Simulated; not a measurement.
## Trial structures of NaNbI6

NaNbI6 was placed in 8 structures, borrowed from other compounds or built from prototypes, and relaxed with PBEsol and then r2SCAN+rVV10, symmetry kept. Energies are static, from a final single point; gaps are the least over its mesh and special points. Simulated, non-magnetic, generated structures, which need not be known phases.

```
                 start  ends in  volume (Å³/atom)  energy, r2SCAN+rVV10 (meV/atom)  gap, r2SCAN+rVV10 (eV)    shaken (PBEsol)
TaNbAl6 type (No. 123)   P4/mmm             32.61                              775                   metal      falls 513 meV
  KCrF6 type (No. 148)      R-3             40.24                               21                    0.80  returns (8 atoms)
TiAlNi6 type (No. 123)   P4/mmm             35.68                              827                   metal      falls 562 meV
 LaAlH6 type (No. 166)     R-3m             40.64                               93                    0.39         not tested
   TiCuF6 type (No. 2)      R-3             37.36                                0                    0.73  returns (8 atoms)
 MgZrF6 type (No. 225)    Fm-3m             51.01                              141                    0.78      falls 100 meV
 MgTiF6 type (No. 148)      R-3             37.33                                0                    0.73  returns (8 atoms)
  LiVF6 type (No. 225)    Fm-3m             50.96                              141                    0.78      falls 100 meV
```
Energies count from the lowest cell; the last column tells what a randomly displaced small cell does when relaxed without symmetry, which tests only the distortions that fit it.

Of the symmetric cells the lowest is the one started from TiCuF6 type (No. 2), which ends in R-3 (No. 148), 21 meV an atom below the next (KCrF6 type (No. 148)). With PBEsol some shaken cells land within 15 meV an atom of the lowest symmetric one. Other structures, not tried here, could lie lower.

The start from MgTiF6 type (No. 148) relaxes into the same structure as TiCuF6 type (No. 2). The start from MgZrF6 type (No. 225) relaxes into the same structure as LiVF6 type (No. 225). The cells shaken are PBEsol's, whose volumes can differ from those tabled by ten per cent. The falls are PBEsol's, in meV an atom on the shaken cell's own mesh; a cell that falls isn't a minimum, and its place in the table may change once it distorts.

The cells in order of energy (the first three):
- TiCuF6 type (No. 2): R-3, 37.36 Å³ an atom. Na is surrounded by 6 I at 3.14 Å; Nb is surrounded by 6 I at 2.76 Å; I is surrounded by 1 Nb at 2.76 Å and 1 Na at 3.14 Å.
- KCrF6 type (No. 148): R-3, 40.24 Å³ an atom. Na has 6 I at 3.15 Å; Nb has 6 I at 2.77 Å; I has 1 Nb at 2.77 Å and 1 Na at 3.15 Å.
- LaAlH6 type (No. 166): R-3m, 40.64 Å³ an atom. Around Na lie 12 I at 3.92–4.00 Å; around Nb lie 6 I at 2.75 Å; around I lie 1 Nb at 2.75 Å and 2 Na at 3.92–4.00 Å.

The lowest symmetric cell:
```yaml
crystal:
  lattice:
    - [7.22256, 0.06407, -0.05524]
    - [3.55646, 6.28600, 0.11489]
    - [0.01575, 4.01813, 6.70803]
  atoms:
    - { symbol: Na, position: [0.50000, 0.00000, 0.50000] }
    - { symbol: Nb, position: [0.00000, 0.00000, 0.00000] }
    - { symbol: I, position: [0.05284, 0.16860, 0.23756] }
    - { symbol: I, position: [0.94716, 0.83140, 0.76244] }
    - { symbol: I, position: [0.22145, 0.18471, 0.76245] }
    - { symbol: I, position: [0.77855, 0.81529, 0.23755] }
    - { symbol: I, position: [0.40610, 0.54107, 0.23752] }
    - { symbol: I, position: [0.59390, 0.45893, 0.76248] }
```

Spin-orbit coupling is left out, which matters wherever the heavy atoms make up the band edges.

For some runs the program warns that the potential is rough where the density is thin, which bears on the empty states there.

Wall time of the runs with 8 atoms in the input: r2SCAN+rVV10 single point (8 runs), 22 to 79 s each; PBEsol relaxation (15 runs), 22 s to 10 min each; r2SCAN+rVV10 relaxation (8 runs), 59 s to 3 min each. They ran on 4 threads of AMD EPYC 7R43 (Zen 3) or Arm Neoverse V1. Launch command: `dft run input.yaml --threads 4 --pin off --max-ram 4608MiB --backend cpu --events-out ev --progress --plain --runs-dir out`. The times give a sense of scale, and aren't a controlled comparison. The hosts were shared, so the times are rough. The program was a development build.
